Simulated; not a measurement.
The calculation used DFT PBE, scalar-relativistic, plane waves, PAW. All cells share a 420 eV cutoff and Γ-centred k meshes spaced about 0.3 Å⁻¹ or finer (0.25 for metals, 2π included). No spin polarisation.

All energies are static (0 K, no zero-point motion).

Two forms of Be2SeO4 were relaxed alike.

A.

```
Be Se O
1.0
    -2.16855    2.16855    3.84712
     2.16855   -2.16855    3.84712
     2.16855    2.16855   -3.84712
Be Se O
2 1 4
Cartesian
  0.0000 2.1685 1.9236
  0.0000 0.0000 3.8471
  0.0000 0.0000 0.0000
  1.0484 1.3692 0.9450
  -0.7994 1.1202 2.9021
  1.1202 0.7994 4.7921
  2.9679 1.0484 -0.9450
```

B.

```
Be Se O
1.0
     5.70450    0.00000    0.00000
     0.00000    6.36182    0.00000
     0.00000    0.00000    4.57374
Be Se O
4 2 8
Direct
  0.28049 0.64076 0.49325
  0.71951 0.64076 0.49325
  0.21951 0.35924 0.99325
  0.78049 0.35924 0.99325
  0.00000 0.78031 0.98086
  0.50000 0.21969 0.48086
  0.77231 0.61734 0.86565
  0.22769 0.61734 0.86565
  0.00000 0.71969 0.35709
  0.00000 0.23903 0.92825
  0.72769 0.38266 0.36565
  0.27231 0.38266 0.36565
  0.50000 0.28031 0.85709
  0.50000 0.76097 0.42825
```

**Question.** Which is lower in energy, and by how much?

**Answer.** B is lower, by 134 meV/atom. A has space group I-4 (No. 82), 10.3 Å³/atom and a gap of 0.65 eV on its mesh; B has space group Pmn2_1 (No. 31), 11.9 Å³/atom and a gap of 2.79 eV. Counting O atoms around Be and Se (those within 1.25 times the shortest such distance or 1.15 times the sum of covalent radii; a plus sign parts nearer from farther groups), A has Be 4, Se 4 and B has Be 1+3, Se 3. In A, Be on its first site is surrounded by 4 O at 1.64 Å; around Se lie 4 O at 1.97 Å; around O lie 2 Be at 1.64–1.67 Å and 1 Se at 1.97 Å; 1 more site not described. In B, around Be lie 1 O at 1.50 Å and 3 O at 1.74–1.79 Å; Se has 3 O at 1.74–1.76 Å; O on a site of symmetry 1 has 2 Be at 1.74 Å and 1 Se at 1.74 Å; 2 more sites not described. Both come from trial cells of a structure search, whose lowest cell (P1, 12.2 Å³/atom) lies 37 meV/atom below the lower of the two.

No dispersion correction is applied, so the spacing and binding between layers, chains or molecules are poorly described (Pmn2_1), and this can change margins and order among such cells. Kohn–Sham gaps at this level usually fall short of measured ones. Cells relaxed within their symmetry can be saddle points. Some types were kept out of the candidates beforehand, so the set may lack a known form.

Run times: 3 of the runs behind this (PBE cell relaxation; inputs of 7 to 14 atoms) needed 3.8 to 14 min of wall time each, on one thread of Arm Neoverse N1. Launch command: `dft run input.yaml --threads 1 --pin off --max-ram 2560MiB --backend cpu --events-out ev --progress --plain --runs-dir out`. The hosts were shared, and the program was a development build.
